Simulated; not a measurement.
The calculation used DFT PBE, scalar-relativistic, plane waves, PAW. All cells share a 420 eV cutoff and Γ-centred k meshes spaced at most about 0.3 Å⁻¹ (2π included). No spin polarisation.

All energies are static (0 K, no zero-point motion).

Compare these two cells of Hf3ZrS8, each relaxed at this level.

A.

```xyz
12
Lattice="6.8157 -3.6612 0.0000 6.8157 3.6612 0.0000 -0.0005 0.0000 6.3389" Properties=species:S:1:pos:R:3 pbc="T T T"
Zr    6.8154    0.0000    3.1695
Hf    6.8157    1.8330    0.0000
Hf    6.8157   -1.8330    0.0000
Hf   -0.0003    0.0000    3.1695
S     1.4449    0.0000    1.0585
S     8.2632    0.0000    1.0402
S     8.2631    1.8433    4.2330
S     8.2631   -1.8433    4.2330
S     5.3678    1.8433    2.1059
S     5.3678   -1.8433    2.1059
S     5.3677    0.0000    5.2987
S    12.1859    0.0000    5.2804
```

B.

```xyz
12
Lattice="7.3189 0.0000 0.0000 -3.6594 6.3383 0.0000 0.0000 0.0000 6.8187" Properties=species:S:1:pos:R:3 pbc="T T T"
Zr    0.0000    0.0000    0.0000
Hf   -1.8297    3.1692    0.0000
Hf    3.6594    0.0000    0.0000
Hf    1.8297    3.1692    0.0000
S     1.8419    1.0634    5.3712
S     0.0000    4.2256    5.3741
S     5.4770    1.0634    5.3712
S     3.6594    4.2115    5.3712
S     0.0000    2.1269    1.4476
S    -1.8175    5.2749    1.4476
S     3.6594    2.1128    1.4446
S     1.8175    5.2749    1.4476
```

Problem. Which placement of the atoms is lower in energy, and by how much?

Solution. They are level within the accuracy (under 1 meV/atom apart). The two share one framework of sites and differ in which element sits where. A has Zr and Hf ordered on cadmium iodide sites, space group C2/m (No. 12), 26.4 Å³/atom and a gap of 1.19 eV on its mesh; B has Zr and Hf ordered on cadmium iodide sites, space group P-3m1 (No. 164), 26.4 Å³/atom and a gap of 1.18 eV. Counting S atoms around Hf and Zr (those within 1.25 times the shortest such distance or 1.15 times the sum of covalent radii), A and B both have Hf 6, Zr 6. In A, around Zr lie 6 S at 2.57 Å and 6 Hf at 3.66 Å; Hf on a site of symmetry 2 is surrounded by 6 S at 2.56 Å, 4 Hf at 3.66–3.67 Å and 2 Zr at 3.66 Å; around S on a site of symmetry m lie 3 Hf at 2.56 Å; 3 more sites not described. In B, Zr is surrounded by 6 S at 2.57 Å and 6 Hf at 3.66 Å; Hf is surrounded by 6 S at 2.56 Å, 2 Zr at 3.66 Å and 4 Hf at 3.66 Å; S on a site of symmetry m has 2 Hf at 2.56 Å and 1 Zr at 2.57 Å; 1 more site not described. Both come from invented guesses. Checks on A: no imaginary mode at Γ (other wave vectors untested).

No dispersion correction is applied, so the spacing and binding between layers, chains or molecules are poorly described (C2/m, P-3m1), and this can change margins and order among such cells. Spin–orbit coupling, which can matter for Hf, is left out. Kohn–Sham gaps at this level usually fall short of measured ones. Cells relaxed within their symmetry can be saddle points.
